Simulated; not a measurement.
Computed with DFT PBE, scalar-relativistic, plane waves, PAW. Settings: cutoff 420 eV, Γ-centred meshes spaced at most about 0.3 Å⁻¹, and about 0.25 Å⁻¹ or finer for metals (2π included), Gaussian smearing. No spin polarisation in the final relaxations.

All energies are static (0 K, no zero-point motion).

Two relaxed structures of RbSb2:

A.

```
Rb Sb
1.0
     2.17868   -6.38454    0.00000
     2.17868    6.38454    0.00000
     0.00000    0.00000    4.77700
Rb Sb
1 2
Direct
  0.50000 0.50000 0.50000
  0.00000 0.50000 0.80699
  0.50000 0.00000 0.19301
```

B.

```
Rb Sb
1.0
     4.35015    0.00000    0.00000
     0.00000    4.35015    0.00000
     0.00000    0.00000    6.34719
Rb Sb
1 2
Direct
  0.00000 0.00000 0.50000
  0.50000 0.00000 0.00000
  0.00000 0.50000 0.00000
```

Question: Which form is favoured at zero pressure, and by what margin per atom?

Answer: B is lower, by 25 meV/atom. A has space group C222 (No. 21), 44.3 Å³/atom and no gap on its mesh; B has space group P4/mmm (No. 123), 40.0 Å³/atom and no gap. Counting Sb atoms around Rb (those within 1.25 times the shortest such distance or 1.15 times the sum of covalent radii, 1.27 where that leaves under three), A has Rb 4 and B has Rb 8. A holds Sb–Sb chains (shortest 2.85 Å); in B the shortest Sb–Sb distance is 3.08 Å, near bonding range too. The denser one is the lower, and pressure would at first widen the difference. Both come from invented guesses.

Spin–orbit coupling, which can matter for Sb, is left out. Cells relaxed within their symmetry can be saddle points.

Run times: of two of the runs behind this (PBE cell relaxation; inputs of 3 atoms), the shorter took 60 s of wall time and the longer 7.1 min, on one thread of Intel Xeon at 2.7 GHz. Launch command: `dft run input.yaml --threads 1 --pin off --max-ram 2560MiB --backend cpu --events-out ev --progress --plain --runs-dir out`. The hosts were shared with other jobs. The program was a development build.
